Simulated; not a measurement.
## Equation of state of beryllium, diamond

Theory: DFT, revPBE, plane waves (420 eV) with PAW, scalar-relativistic. The PAW files were generated under PBE, with cores re-solved for the functional.

The cell is scaled uniformly from the relaxed one, with fractional coordinates and shape fixed. Energies are extrapolated to zero smearing, pressures are those at the given smearing. Magnetic state: spin not included.

```json
{"V (Å³/atom)": "13.236", "E − E₀ (meV/atom)": "33.6", "P (GPa)": "6.63"}
{"V (Å³/atom)": "13.838", "E − E₀ (meV/atom)": "14.0", "P (GPa)": "4.01"}
{"V (Å³/atom)": "14.440", "E − E₀ (meV/atom)": "3.2", "P (GPa)": "1.83"}
{"V (Å³/atom)": "15.041", "E − E₀ (meV/atom)": "0.0", "P (GPa)": "0.00"}
{"V (Å³/atom)": "15.643", "E − E₀ (meV/atom)": "3.0", "P (GPa)": "-1.52"}
{"V (Å³/atom)": "16.245", "E − E₀ (meV/atom)": "11.3", "P (GPa)": "-2.81"}
{"V (Å³/atom)": "16.846", "E − E₀ (meV/atom)": "24.0", "P (GPa)": "-3.88"}
```

Q: Fit a third-order Birch-Murnaghan equation.

A: V₀ = 15.03 Å³/atom, B₀ = 42 GPa, B₀′ = 3.4.

Timing: 7 timed runs behind this (revPBE equation of state; inputs of 2 atoms) took 0.45 to 0.95 s of wall time each (median 0.52 s), on 2 threads (processor not recorded). The program was a development build.
